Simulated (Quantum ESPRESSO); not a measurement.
# CuO (P-6m2) in Quantum ESPRESSO: settings compared, part 3 of 3

Quantum ESPRESSO 7.5. Earlier steps stand in the parts before.

## (5) Projected density of states, LDA+U

pw.in

```
&CONTROL
  calculation = 'scf'
  prefix = 'pwscf'
  outdir = './tmp'
  pseudo_dir = './pseudo'
  tprnfor = .true.
  tstress = .true.
  disk_io = 'low'
/
&SYSTEM
  ibrav = 0
  nat = 2
  ntyp = 2
  ecutwfc = 55
  ecutrho = 440
  nbnd = 18
  input_dft = 'pz'
  occupations = 'smearing'
  smearing = 'fd'
  degauss = 0.00367493
/
&ELECTRONS
  conv_thr = 4d-10
  electron_maxstep = 120
  mixing_beta = 0.3
/
ATOMIC_SPECIES
Cu    63.5460 Cu.paw.z_11.ld1.psl.v1.0.0-low.upf
O     15.9990 O.pbe-n-kjpaw_psl.0.1.UPF
CELL_PARAMETERS bohr
   5.3598776583    0.0000000000    0.0000000000
  -2.6799388197    4.6417902158    0.0000000000
   0.0000000000    0.0000000000    5.2309750363
ATOMIC_POSITIONS bohr
Cu     0.0000000000    0.0000000000    0.0000000000
O      2.6799388323    1.5472634053    2.6154875181
K_POINTS automatic
11 11 10 0 0 0
HUBBARD {ortho-atomic}
U Cu-3d 3.0
```

nscf.in

```
&CONTROL
  calculation = 'nscf'
  prefix = 'pwscf'
  outdir = './tmp'
  pseudo_dir = './pseudo'
  disk_io = 'low'
/
&SYSTEM
  ibrav = 0
  nat = 2
  ntyp = 2
  ecutwfc = 55
  ecutrho = 440
  nbnd = 18
  input_dft = 'pz'
  occupations = 'tetrahedra_opt'
/
&ELECTRONS
  conv_thr = 1d-08
  electron_maxstep = 120
  mixing_beta = 0.3
/
ATOMIC_SPECIES
Cu    63.5460 Cu.paw.z_11.ld1.psl.v1.0.0-low.upf
O     15.9990 O.pbe-n-kjpaw_psl.0.1.UPF
CELL_PARAMETERS bohr
   5.3598776583    0.0000000000    0.0000000000
  -2.6799388197    4.6417902158    0.0000000000
   0.0000000000    0.0000000000    5.2309750363
ATOMIC_POSITIONS bohr
Cu     0.0000000000    0.0000000000    0.0000000000
O      2.6799388323    1.5472634053    2.6154875181
K_POINTS automatic
17 17 15 0 0 0
HUBBARD {ortho-atomic}
U Cu-3d 3.0
```

projwfc.in

```
&PROJWFC
  prefix = 'pwscf'
  outdir = './tmp'
  filpdos = 'p'
  Emin = -6
  Emax = 19
  DeltaE = 0.05
/
```

Potentials or basis: SSSP 1.3 efficiency PBE.

Run with:

```sh
$ OMP_NUM_THREADS=1 pw.x -in pw.in > pw.out
$ OMP_NUM_THREADS=1 pw.x -in nscf.in > nscf.out
$ OMP_NUM_THREADS=1 projwfc.x -in projwfc.in > projwfc.out
```

pw.out:

```text
This program is part of the open-source Quantum ESPRESSO suite
     for quantum simulation of materials; please cite
         "P. Giannozzi et al., J. Phys.:Condens. Matter 21 395502 (2009);
         "P. Giannozzi et al., J. Phys.:Condens. Matter 29 465901 (2017);
         "P. Giannozzi et al., J. Chem. Phys. 152 154105 (2020);
     in publications or presentations arising from this work. More details at

     file Cu.paw.z_11.ld1.psl.v1.0.0-low.upf: wavefunction(s)  4S 3D renormalized
     file O.pbe-n-kjpaw_psl.0.1.UPF: wavefunction(s)  2P renormalized

     IMPORTANT: XC functional enforced from input :
     Exchange-correlation= PZ
                           (   1   1   0   0   0   0   0)
     Any further DFT definition will be discarded
     Please, verify this is what you really want

     Message from routine setup:
     using ibrav=0 with symmetry is DISCOURAGED, use correct ibrav instead

     G-vector sticks info
     --------------------
     sticks:   dense  smooth     PW     G-vecs:    dense   smooth      PW
     Sum         859     433    139                20213     7165    1279

     Using Slab Decomposition

     bravais-lattice index     =            0
     lattice parameter (alat)  =       5.3599  a.u.
     unit-cell volume          =     130.1437 (a.u.)^3
     number of atoms/cell      =            2
     number of atomic types    =            2
     number of electrons       =        17.00
     number of Kohn-Sham states=           18
     kinetic-energy cutoff     =      55.0000  Ry
     charge density cutoff     =     440.0000  Ry
     scf convergence threshold =      4.0E-10
     mixing beta               =       0.3000
     number of iterations used =            8  plain     mixing
     Exchange-correlation= PZ
                           (   1   1   0   0   0   0   0)
     Hubbard projectors: ortho-atomic
     Hubbard parameters of DFT+U (Dudarev formulation) in eV:
     U(Cu-3d) =  3.0000

     Internal variables: lda_plus_u =T, lda_plus_u_kind = 0

     Internal variables: orbital_resolved =F, hub_pot_fix =F, apply_U = F

     celldm(1)=   5.359878  celldm(2)=   0.000000  celldm(3)=   0.000000
     celldm(4)=   0.000000  celldm(5)=   0.000000  celldm(6)=   0.000000

     crystal axes: (cart. coord. in units of alat)
               a(1) = (   1.000000   0.000000   0.000000 )
               a(2) = (  -0.500000   0.866025   0.000000 )
               a(3) = (   0.000000   0.000000   0.975950 )

     reciprocal axes: (cart. coord. in units 2 pi/alat)
               b(1) = (  1.000000  0.577350 -0.000000 )
               b(2) = (  0.000000  1.154701  0.000000 )
               b(3) = (  0.000000 -0.000000  1.024642 )

     PseudoPot. # 1 for Cu read from file:
     Cu.paw.z_11.ld1.psl.v1.0.0-low.upf
     Pseudo is Projector augmented-wave + core cor, Zval = 11.0
     Generated using &quot;atomic&quot; code by A. Dal Corso  v.6.3MaX
     Shape of augmentation charge: PSQ
     Using radial grid of 1199 points,  6 beta functions with:
                l(1) =   0
                l(2) =   0
                l(3) =   1
                l(4) =   1
                l(5) =   2
                l(6) =   2
     Q(r) pseudized with 0 coefficients

     PseudoPot. # 2 for O  read from file:
     O.pbe-n-kjpaw_psl.0.1.UPF
     Pseudo is Projector augmented-wave + core cor, Zval =  6.0
     Generated using "atomic" code by A. Dal Corso  v.5.0.99 svn rev. 10869
     Shape of augmentation charge: BESSEL
     Using radial grid of 1095 points,  4 beta functions with:
                l(1) =   0
                l(2) =   0
                l(3) =   1
                l(4) =   1
     Q(r) pseudized with 0 coefficients

     atomic species   valence    mass     pseudopotential
     Cu               11.00    63.54600     Cu( 1.00)
     O                 6.00    15.99900     O ( 1.00)

     12 Sym. Ops. (no inversion) found

   Cartesian axes

     site n.     atom                  positions (alat units)
         1        Cu     tau(   1) = (   0.0000000   0.0000000   0.0000000  )
         2        O      tau(   2) = (   0.5000000   0.2886751   0.4879752  )

     number of k points=    96  Fermi-Dirac smearing, width (Ry)=  0.0037
                       cart. coord. in units 2pi/alat
        k(    1) = (   0.0000000   0.0000000   0.0000000), wk =   0.0016529
        k(    2) = (   0.0000000   0.0000000   0.1024642), wk =   0.0033058
        k(    3) = (   0.0000000   0.0000000   0.2049284), wk =   0.0033058
        k(    4) = (   0.0000000   0.0000000   0.3073927), wk =   0.0033058
        k(    5) = (   0.0000000   0.0000000   0.4098569), wk =   0.0033058
        k(    6) = (   0.0000000   0.0000000  -0.5123211), wk =   0.0016529
[... 88 lines left out ...]
        k(   95) = (   0.2727273   0.5773503   0.4098569), wk =   0.0198347
        k(   96) = (   0.2727273   0.5773503  -0.5123211), wk =   0.0099174

     Dense  grid:    20213 G-vectors     FFT dimensions: (  36,  36,  36)

     Smooth grid:     7165 G-vectors     FFT dimensions: (  25,  25,  25)

     Initial potential from superposition of free atoms

     starting charge      16.9998, renormalised to      17.0000

     STARTING HUBBARD OCCUPATIONS:

     =================== HUBBARD OCCUPATIONS ===================
     ------------------------ ATOM    1 ------------------------
     Tr[ns(  1)] =   9.50000
     eigenvalues:
       0.950  0.950  0.950  0.950  0.950
     eigenvectors (columns):
       1.000  0.000  0.000  0.000  0.000
       0.000  1.000  0.000  0.000  0.000
       0.000  0.000  1.000  0.000  0.000
       0.000  0.000  0.000  1.000  0.000
       0.000  0.000  0.000  0.000  1.000
     occupation matrix ns (before diag.):
       0.950  0.000  0.000  0.000  0.000
       0.000  0.950  0.000  0.000  0.000
       0.000  0.000  0.950  0.000  0.000
       0.000  0.000  0.000  0.950  0.000
       0.000  0.000  0.000  0.000  0.950

     Number of occupied Hubbard levels =    9.5000

     Atomic wfc used for Hubbard projectors are orthogonalized

     Starting wfcs are   13 randomized atomic wfcs +    5 random wfcs

     Self-consistent Calculation

     iteration #  1     ecut=    55.00 Ry     beta= 0.30
     Davidson diagonalization with overlap
     ethr =  1.00E-02,  avg # of iterations =  5.5

     =================== HUBBARD OCCUPATIONS ===================
     ------------------------ ATOM    1 ------------------------
     Tr[ns(  1)] =   9.21616
     eigenvalues:
       0.843  0.843  0.968  0.968  0.987
     eigenvectors (columns):
       0.000 -0.000 -0.000 -0.000  1.000
      -0.132  0.991 -0.000  0.000  0.000
       0.991  0.132  0.000 -0.000 -0.000
      -0.000  0.000  0.790 -0.613  0.000
      -0.000  0.000  0.613  0.790  0.000
     occupation matrix ns (before diag.):
       0.987  0.000 -0.000  0.000  0.000
       0.000  0.843  0.000 -0.000 -0.000
      -0.000  0.000  0.843  0.000  0.000
       0.000 -0.000  0.000  0.968 -0.000
       0.000 -0.000  0.000 -0.000  0.968

     Number of occupied Hubbard levels =    9.2162

     total energy              =    -248.49238023 Ry
     estimated scf accuracy    <       0.33028537 Ry

     iteration #  2     ecut=    55.00 Ry     beta= 0.30
     Davidson diagonalization with overlap
     ethr =  1.94E-03,  avg # of iterations =  1.5

     total energy              =    -248.56452399 Ry
     estimated scf accuracy    <       0.16476701 Ry
[... 54 lines left out ...]
     total energy              =    -248.58636158 Ry
     estimated scf accuracy    <       0.00000001 Ry

     iteration # 11     ecut=    55.00 Ry     beta= 0.30
     Davidson diagonalization with overlap
     ethr =  1.02E-11,  avg # of iterations =  2.2

     End of self-consistent calculation

     =================== HUBBARD OCCUPATIONS ===================
     ------------------------ ATOM    1 ------------------------
     Tr[ns(  1)] =   9.49397
     eigenvalues:
       0.894  0.894  0.983  0.983  0.992
     eigenvectors (columns):
       0.000 -0.000 -0.000 -0.000  1.000
      -0.132  0.991 -0.000  0.000  0.000
       0.991  0.132  0.000 -0.000 -0.000
      -0.000  0.000  0.791 -0.612  0.000
      -0.000  0.000  0.612  0.791  0.000
     occupation matrix ns (before diag.):
       0.992  0.000 -0.000  0.000  0.000
       0.000  0.894  0.000 -0.000 -0.000
      -0.000  0.000  0.894  0.000  0.000
       0.000 -0.000  0.000  0.983 -0.000
       0.000 -0.000  0.000 -0.000  0.983

     Number of occupied Hubbard levels =    9.4940

          k = 0.0000 0.0000 0.0000 (   889 PWs)   bands (ev):

    -9.4563   5.3573   5.3573   5.4087   6.8818   7.1924   7.1924   9.0868
     9.0868  10.7101  24.7574  26.1523  26.1523  28.0673  30.7393  35.8517
    35.8517  41.3733

          k = 0.0000 0.0000 0.1025 (   889 PWs)   bands (ev):

    -9.3722   5.0804   5.4052   5.4052   6.6766   7.0994   7.0994   9.1179
     9.1179  11.3036  24.0281  26.3774  26.3774  28.6310  31.0617  35.2036
    35.2036  41.3395
[... 559 lines left out ...]
          k = 0.2727 0.5774-0.5123 (   888 PWs)   bands (ev):

    -7.5966   3.4619   3.4850   5.2688   6.5518   7.2190   7.4121   8.4155
     9.7730  15.5428  17.3782  22.0214  24.2943  24.7028  34.8647  38.9190
    42.6068  43.5170

     the Fermi energy is     9.2438 ev

!    total energy              =    -248.58636158 Ry
     total all-electron energy =     -3454.313020 Ry
     estimated scf accuracy    <          3.1E-12 Ry
     smearing contrib. (-TS)   =      -0.00154489 Ry
     internal energy E=F+TS    =    -248.58481670 Ry

     The total energy is F=E-TS. E is the sum of the following terms:
     one-electron contribution =     -34.07821943 Ry
     hartree contribution      =      37.79341042 Ry
     xc contribution           =     -51.18749435 Ry
     ewald contribution        =    -107.07307456 Ry
     Hubbard energy            =       0.05071813 Ry
     one-center paw contrib.   =     -94.09015691 Ry

     convergence has been achieved in  11 iterations

     Forces acting on atoms (cartesian axes, Ry/au):

     atom    1 type  1   force =     0.00000000    0.00000000    0.00000000
     atom    2 type  2   force =    -0.00000000   -0.00000000    0.00000000

     Total force =     0.000000     Total SCF correction =     0.000000

     Computing stress (Cartesian axis) and pressure

          total   stress  (Ry/bohr**3)                   (kbar)     P=     -141.08
  -0.00066242   0.00000000   0.00000000          -97.44        0.00        0.00
   0.00000000  -0.00066242   0.00000000            0.00      -97.44        0.00
   0.00000000   0.00000000  -0.00155220            0.00        0.00     -228.34

=------------------------------------------------------------------------------=
   JOB DONE.
=------------------------------------------------------------------------------=
```

It took 63 s on 1 thread of Intel Xeon Platinum 8259CL at 2.50GHz (Skylake/Cascade Lake), shared host; peak memory 0.14 GiB.

What came out:

| Item | Value |
| --- | --- |
| Free energy | -3382.1898 eV |
| Pressure | -14.1 GPa |
| Band gap on the k mesh | none (metal or under the smearing width) |
| Loewdin charges | Cu +0.38; O -0.36 e |

States per cell in windows of 1 eV (zero at the Fermi level; states under -8 eV left out):
```tsv
from (eV)	total	Cu#1 d wfc3	O#2 p wfc2	Cu#1 p wfc2	Cu#1 s wfc1	O#2 s wfc1
-8.0	0.04	0.01	0.03	0.00	0.01	0.00
-7.0	0.76	0.15	0.45	0.06	0.09	0.01
-6.0	1.62	0.48	0.93	0.11	0.08	0.02
-5.0	2.12	0.92	1.06	0.10	0.03	0.01
-4.0	2.18	1.44	0.68	0.05	0.00	0.00
-3.0	3.24	3.04	0.13	0.04	0.01	0.01
-2.0	3.03	2.30	0.56	0.06	0.04	0.06
-1.0	1.90	0.93	0.89	0.04	0.02	0.02
0.0	0.96	0.42	0.53	0.01	0.00	0.00
1.0	0.01	0.00	0.00	0.00	0.00	0.00
2.0	0.04	0.00	0.01	0.01	0.01	0.01
3.0	0.08	0.00	0.02	0.02	0.02	0.02
4.0	0.16	0.00	0.04	0.05	0.03	0.04
5.0	0.37	0.01	0.08	0.12	0.10	0.05
6.0	1.00	0.03	0.19	0.36	0.34	0.06
7.0	0.29	0.01	0.05	0.15	0.06	0.02
```

Eigenvalues of the final occupation matrices:
```
   site  spin  trace               eigenvalues
Cu 1 3d  each   4.75  0.89 0.89 0.98 0.98 0.99
```

Caveat: the potentials were made for another functional, which shifts forces and pressure; an odd number of electrons without spin polarisation forces a metal; a magnetic or distorted state may lie lower; the run has no spin polarisation; U without spin polarisation on a metal has little footing.

## (6) Projected density of states, LDA+U

pw.in, as its differences from that of step 5:

```diff
@@ -39,2 +39,2 @@
 HUBBARD {ortho-atomic}
-U Cu-3d 3.0
+U Cu-3d 4.0
```

pp_density.in

```
&INPUTPP
  prefix = 'pwscf'
  outdir = './tmp'
  filplot = 'density.dat'
  plot_num = 0
/
&PLOT
  nfile = 1
  filepp(1) = 'density.dat'
  iflag = 3
  output_format = 6
  fileout = 'density.cube'
/
```

pp_potential.in

```
&INPUTPP
  prefix = 'pwscf'
  outdir = './tmp'
  filplot = 'potential.dat'
  plot_num = 11
/
&PLOT
  nfile = 1
  filepp(1) = 'potential.dat'
  iflag = 3
  output_format = 6
  fileout = 'potential.cube'
/
```

nscf.in, as its differences from that of step 5:

```diff
@@ -35,2 +35,2 @@
 HUBBARD {ortho-atomic}
-U Cu-3d 3.0
+U Cu-3d 4.0
```

projwfc.in is that of step 5.

Potentials or basis: SSSP 1.3 efficiency PBE.

Run with:

```sh
$ OMP_NUM_THREADS=1 pw.x -in pw.in > pw.out
$ OMP_NUM_THREADS=1 pp.x -in pp_density.in > pp_density.out
$ OMP_NUM_THREADS=1 pp.x -in pp_potential.in > pp_potential.out
$ OMP_NUM_THREADS=1 pw.x -in nscf.in > nscf.out
$ OMP_NUM_THREADS=1 projwfc.x -in projwfc.in > projwfc.out
```

Wall time 65 s (1 thread of Intel Xeon Platinum 8259CL at 2.50GHz (Skylake/Cascade Lake), shared host); peak memory 0.14 GiB.

It converged, with:

| Quantity | Value |
| --- | --- |
| Free energy | -3381.9648 eV |
| Pressure | -13.2 GPa |
| Band gap on the k mesh | none (metal or under the smearing width) |
| Loewdin charges | Cu +0.37; O -0.35 e |

Stress tensor (GPa, compression positive):
```
 -8.85   0.00   0.00
  0.00  -8.85   0.00
  0.00   0.00 -21.85
```

Levels at points of the mesh, in eV from the Fermi level:
```csv
k point,band 7,band 8,band 9,band 10,band 11,band 12
"(0.00, 0.00, 0.00)",-2.17,-0.16,-0.16,1.60,15.67,17.06
"(0.00, 0.00, -0.50)",-2.12,-0.09,-0.09,7.54,8.06,21.41
```

States per cell in windows of 1 eV (zero at the Fermi level; states under -8 eV left out):
```
from (eV)  total  Cu#1 d wfc3  O#2 p wfc2  Cu#1 p wfc2  Cu#1 s wfc1  O#2 s wfc1
     -8.0   0.04         0.01        0.02         0.00         0.01        0.00
     -7.0   0.82         0.18        0.47         0.06         0.09        0.01
     -6.0   1.61         0.53        0.89         0.10         0.07        0.02
     -5.0   2.27         1.09        1.04         0.10         0.03        0.01
     -4.0   2.66         2.01        0.58         0.05         0.01        0.00
     -3.0   3.26         3.01        0.17         0.03         0.02        0.02
     -2.0   2.58         1.78        0.64         0.07         0.04        0.06
     -1.0   1.71         0.76        0.88         0.03         0.01        0.02
      0.0   0.89         0.37        0.51         0.01         0.00        0.00
      1.0   0.00         0.00        0.00         0.00         0.00        0.00
      2.0   0.03         0.00        0.01         0.01         0.01        0.01
      3.0   0.08         0.00        0.02         0.02         0.02        0.02
      4.0   0.15         0.00        0.04         0.04         0.03        0.03
      5.0   0.32         0.01        0.07         0.11         0.08        0.05
      6.0   0.99         0.03        0.19         0.36         0.34        0.06
      7.0   0.34         0.01        0.06         0.17         0.08        0.02
```

Eigenvalues of the final occupation matrices:
```
   site  spin  trace               eigenvalues
Cu 1 3d  each   4.76  0.90 0.90 0.98 0.98 0.99
```

Caveat: the potentials were made for another functional, which shifts forces and pressure; an odd number of electrons without spin polarisation forces a metal; a magnetic or distorted state may lie lower; the run has no spin polarisation; U without spin polarisation on a metal has little footing.

## (7) The runs side by side

| level | U | mixing beta | gap on the mesh (eV) | pressure (GPa) |
| --- | --- | --- | --- | --- |
| LDA | - | 0.5 | none | -16.5 |
| LDA+U | Cu d U = 1 eV | 0.3 | none | -15.8 |
| LDA+U | Cu d U = 2 eV | 0.3 | none | -15.0 |
| LDA+U | Cu d U = 3 eV | 0.3 | none | -14.1 |
| LDA+U | Cu d U = 4 eV | 0.3 | none | -13.2 |

Alike in all rows: task projected density of states; potentials or basis SSSP 1.3 efficiency PBE; no spin polarisation; cell as given; k mesh 11 × 11 × 10; cutoff (eV) 748; smearing fermi-dirac 0.05 eV.

Every run on the cell as given and a fine mesh finds a metal. The pressure there spans -16.5 GPa (LDA) to -13.2 GPa (LDA+U); a positive pressure means that this level wants a larger cell, a negative one a smaller.

Caveats: the potentials were made for another functional, which shifts forces and pressure; an odd number of electrons without spin polarisation forces a metal; a magnetic or distorted state may lie lower; the run has no spin polarisation; U without spin polarisation on a metal has little footing (some runs); semilocal functionals often make such compounds metallic where correlation or magnetic order opens a gap, which also shifts bond lengths (some runs).

Absolute energies hang on the potentials; compare differences alone.
